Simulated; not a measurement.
**Hf started on an Al site in wurtzite AlN, 96 atoms, charge +1**

All numbers come from an electronic-structure code (PAW, plane waves, no spin–orbit coupling) at the single k point (¼, ¼, ¼) without its symmetry partners. The atoms were relaxed with PBEsol in a fixed cell; other functionals are single points on those atoms unless said otherwise. The valence top and gap of the host come from its small cell on a dense mesh, with the band extrema sought between the mesh points, lined up by the mean potential, PBEsol gap 4.09 eV, HSE06 gap 5.54 eV. The charge correction uses an assumed dielectric constant of 8.5.

Cell: a = 9.341 Å, b = 10.787 Å, c = 9.967 Å, α = 90.00°, β = 90.00°, γ = 90.00°.

Nearest atoms after relaxation, from the placed atom (for vacancies from the middle of the vacant sites): N at 2.02 Å, N at 2.02 Å, N at 2.02 Å, N at 2.04 Å, N at 2.95 Å, Al at 3.10 Å, Al at 3.10 Å, Al at 3.10 Å.

Chemical potentials μ are those of reference phases of the elements at zero temperature by the same functional (the usual solids, diamond for C, grey Sn, and the molecules H2, N2, O2, F2, Cl2, Br2 and S8).

| functional | E(defect) − E(host) − Σ nμ + q·E_VBM (eV) | monopole (eV) | alignment (eV) | formation energy at E_F = VBM (eV) | moment (μB) | wall time, shared host |
| --- | --- | --- | --- | --- | --- | --- |
| PBEsol | -1.97 | 0.24 | 0.27 | -1.46 | 0 (no spin) | 34 s on 8 threads of Platinum 8488C (relaxation) |
| HSE06 | -2.74 | 0.24 | 0.29 | -2.21 | 0 (no spin) | 3.1 min on 8 threads of Platinum 8488C |

HSE06 one-electron levels near the gap (the ten most localised at most), from the host's valence top, not corrected for the charge's images:

```csv
level (eV),spin,filling,atoms sharing it,element of the atom with most weight
-0.26,both,2.00,55.6,spread
-0.16,both,2.00,49.2,spread
```

All elements are taken at their own reference at once; growth conditions shift these energies, within the limits that competing phases set.

One k point and a cell of this size can leave errors of several tenths of an eV in such numbers.

Hardware used for the timed runs behind this: 7 to 8 threads of Arm Neoverse V2 (where recorded), plus one NVIDIA GB200 GPU for one of the runs. Some machines were shared with other jobs. The program was a development build.
